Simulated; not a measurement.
**Ge2TeSe: a single-point run**

The task is a single-point run on Ge2TeSe. The structure is shown as the input types it. The cell is built on a prototype (ordering on rocksalt) and needn't be the phase found in nature.

Computed with an electronic-structure code (density functional or hybrid calculation with the settings of its input, plane waves (as first typed), unless a step's input says otherwise).

2 further runs of the same task are left out: 1 for a known fault of the program, 1 that didn't finish.

## 1. The starting structure

Symmetry: R-3m, No. 166, trigonal system. Conventional cell: a = 4.109 Å, b = 4.109 Å, c = 20.035 Å, α = 90.00°, β = 90.00°, γ = 120.00°. Se (site symmetry -3m) is surrounded by 6 Ge at 2.84 Å. Te (site symmetry -3m) is surrounded by 6 Ge at 2.96 Å. Ge (site symmetry 3m) has 3 Se at 2.84 Å and 3 Te at 2.96 Å as nearest neighbours.

Structure file:

```cif
data_structure
_symmetry_space_group_name_H-M 'P 1'
_symmetry_Int_Tables_number 1
_cell_length_a 7.0870
_cell_length_b 7.0870
_cell_length_c 7.0870
_cell_angle_alpha 33.701
_cell_angle_beta 33.701
_cell_angle_gamma 33.701
_cell_volume 97.63
loop_
_atom_site_label
_atom_site_type_symbol
_atom_site_fract_x
_atom_site_fract_y
_atom_site_fract_z
_atom_site_occupancy
Se1 Se 0.00000 0.00000 0.00000 1
Te1 Te 0.50000 0.50000 0.50000 1
Ge1 Ge 0.25521 0.25521 0.25521 1
Ge2 Ge 0.74479 0.74479 0.74479 1
```

## 2. The calculation

The input, input.yaml:

```yaml
crystal:
  lattice:
    - [2.0543391937, 1.1860732865, 6.6782109362]
    - [-2.0543391937, 1.1860732865, 6.6782109362]
    - [0.0, -2.372146573, 6.6782109362]
  atoms:
    - { symbol: Se, position: [1.0, 0.0, 0.0] }
    - { symbol: Te, position: [0.5, 0.5, 0.5] }
    - { symbol: Ge, position: [0.2552059458, 0.2552059458, 0.2552059458] }
    - { symbol: Ge, position: [0.7447940542, 0.7447940542, 0.7447940542] }
kpoints:
  mp_grid: { grid: [6, 6, 6] }
hamiltonian:
  xc: pbe
scf:
  occupations: { method: fixed }
  n_extra_bands: 5
  max_iter: 84
output:
  forces: true
  stress: true
  eigenvalues: true
basis:
  ecutwfc: 120
```

The run is started by

```bash
dft run input.yaml --threads 4 --pin off --max-ram 3686MiB --backend cpu --events-out ev --progress --plain --runs-dir out
```

Q: Will this input give a usable result? If not, why, and what should change?

The run converged and reported no error, with warnings (cutoff below recommended). It gives a pressure of 73 GPa and a largest force of 9.9 eV/Å, which is large; a structure far from rest gives such values too, whatever the setting.

The suspect setting: basis.ecutwfc is 120. The cutoff lies far under what these potentials need. The potentials' recommended cutoff is 420 eV.

The test: delete basis.ecutwfc (the default then holds).

Run times: of two timed runs behind this (inputs of 4 atoms), the shorter needed 1.8 s of wall time and the longer 5 s, on 4 threads (processor not recorded). Of these: PBE single point, 5 s. The program was a development build.
